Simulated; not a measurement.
Steps from a short run of molecular dynamics on a 2×2×1 supercell (16 atoms) of Ga2SbP (ordering on wurtzite), relaxed with r2SCAN; forces from PBE in a plane-wave code, 3×3×2 mesh, Fermi-Dirac smearing of 0.020 eV, constant energy and volume (NVE), started at 200 K. Spin polarisation is off, nuclei are classical, and the run is far too short for thermal averages. The structure comes from a prototype and may be hypothetical.

Cell vectors in Å:
```
 8.1710  0.0000  0.0000
-4.0855  7.0763  0.0000
 0.0000  0.0000  6.7573
```

**Question.** At 30 fs the positions in Å are
```
P    2.083   1.129   0.029
Sb   0.003   2.363   3.380
Ga   2.033   1.110   4.388
Ga  -0.051   2.363   0.703
P   -0.043   4.770  -0.011
Sb  -2.037   5.938   3.290
Ga  -0.025   4.723   4.410
Ga  -2.062   5.879   0.710
P    6.175   1.184  -0.023
Sb   4.064   2.391   3.387
Ga   6.076   1.129   4.394
Ga   4.081   2.418   0.655
P    4.162   4.765   0.019
Sb   2.059   5.848   3.384
Ga   4.125   4.696   4.354
Ga   2.104   5.912   0.739
```
What are the forces, and how far does the free energy (smearing included) lie above that of step 0, with the atoms on their sites?

**Answer.** 16.0 meV an atom; forces in eV/Å:
```
P   -0.403   0.504  -0.238
Sb  -0.321  -0.194  -0.072
Ga   0.017   0.728   0.408
Ga   0.571   0.200   0.015
P    0.547  -0.332   0.369
Sb   0.129  -0.694   0.311
Ga  -0.112  -0.021  -0.231
Ga   0.482   0.307  -0.192
P   -0.520  -0.077   0.369
Sb  -0.013  -0.696  -0.569
Ga   0.372   0.279  -0.292
Ga   0.271  -0.376   0.357
P   -0.707  -0.288  -0.511
Sb  -0.181   0.139  -0.127
Ga   0.178   0.503   0.595
Ga  -0.312   0.017  -0.191
```

**Question.** At 42 fs the positions in Å are
```
P    2.071   1.143   0.028
Sb  -0.001   2.362   3.387
Ga   2.030   1.104   4.402
Ga  -0.054   2.371   0.701
P   -0.023   4.769   0.016
Sb  -2.032   5.943   3.266
Ga  -0.038   4.724   4.413
Ga  -2.055   5.881   0.706
P    6.159   1.180   0.000
Sb   4.056   2.392   3.388
Ga   6.066   1.117   4.389
Ga   4.088   2.431   0.644
P    4.144   4.764  -0.006
Sb   2.062   5.831   3.391
Ga   4.146   4.702   4.360
Ga   2.119   5.919   0.746
```
What are the forces, and how far does the free energy (smearing included) lie above that of step 0, with the atoms on their sites?

**Answer.** 13.9 meV an atom; forces in eV/Å:
```
P   -0.310   0.392  -0.136
Sb  -0.324  -0.243  -0.071
Ga  -0.008   0.762   0.276
Ga   0.518   0.135   0.076
P    0.407  -0.257   0.095
Sb   0.109  -0.636   0.546
Ga  -0.047  -0.041  -0.083
Ga   0.355   0.268  -0.399
P   -0.400   0.009   0.096
Sb  -0.005  -0.659  -0.573
Ga   0.388   0.318  -0.144
Ga   0.148  -0.447   0.434
P   -0.389  -0.158  -0.248
Sb  -0.163   0.130  -0.132
Ga   0.110   0.435   0.392
Ga  -0.389  -0.010  -0.128
```

Overlapping bands make a metal at that level, for which these meshes are coarse; small forces, stresses and energy differences are uncertain. A small overlap in a semilocal functional can be an artefact that a hybrid or GW lifts.

Run time: the PBE dynamics run behind this (16 atoms in its input) took 7 min on 4 threads of Arm Neoverse N1, with a peak memory of 1.6 GiB. Command: `dft run input.yaml --threads 4 --pin off --max-ram 3686MiB --backend cpu --events-out ev --progress --plain --runs-dir out`. The host was shared, so the time is rough. The program was a development build.
